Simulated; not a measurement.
**LaN (zincblende structure)**

Level of theory: DFT, r²SCAN, scalar-relativistic, no spin polarisation; plane waves to 500 eV with PAW datasets, Γ-centred 8×8×8 mesh, 0.05 eV Gaussian smearing; PAW files: the program's generated set soft_2.

```
CELL_PARAMETERS angstrom
0.00000 2.80237 2.80237
2.80237 0.00000 2.80237
2.80237 2.80237 0.00000
ATOMIC_POSITIONS crystal
La 0.00000 0.00000 0.00000
N 0.25000 0.25000 0.25000
```

This is a trial structure; measured cells of the compound in the Crystallography Open Database are in space group Fm-3m (rock salt).

Cell and atoms are those of this level's equilibrium.

```json
{
 "Space group": "F-43m (No. 216)",
 "Volume": "22.01 Å³/atom",
 "Band gap": "1.51 eV",
 "Smallest direct gap": "2.51 eV",
 "Bader charges": "La 1.77; N -1.77 e",
 "Bulk modulus (Birch–Murnaghan)": "90 GPa",
 "Pressure derivative B0′": "3.6",
 "Elastically stable": "yes"
}
```

(1) Estimate the Poisson's ratio at this level of theory (r²SCAN).

(2) Fill in the f electrons (orthogonalised atomic orbitals) (r²SCAN).

(3) What does r²SCAN give for the formation energy from the elements (0 K, uncorrected)?

Answers:

(1) 0.40.

(2) La 0.24.

(3) -1.44 eV/atom.

Bader charges against formal ones: La +1.77 (+3), N −1.77 (−3). The cations give up 59 % of the formal charge; Bader charges stay under formal ones because the anions' density reaches into the cations' basins, the more so the higher the formal charge and the softer the anion.

Formal charges La³⁺, N³⁻ balance and leave closed shells on every ion, so a band insulator is expected, and the gap is 1.51 eV.

Kohn–Sham gaps of semilocal functionals lie under measured ones, often by a third or more. Spin–orbit coupling, which matters for such heavy elements, is left out.

Wall-clock times with 2 atoms in the input, where recorded: r2SCAN single point (6 runs), 2.5 to 16 s each; r2SCAN elastic-constant run, 53 s. They ran on 2 threads of Arm Neoverse V1. Launch command: `dft run input.yaml --threads 2 --pin off --max-ram 2662MiB --backend cpu --events-out ev --progress --plain --runs-dir out`. The times give a sense of scale, and aren't a controlled comparison. The hosts were shared, and the program was a development build.
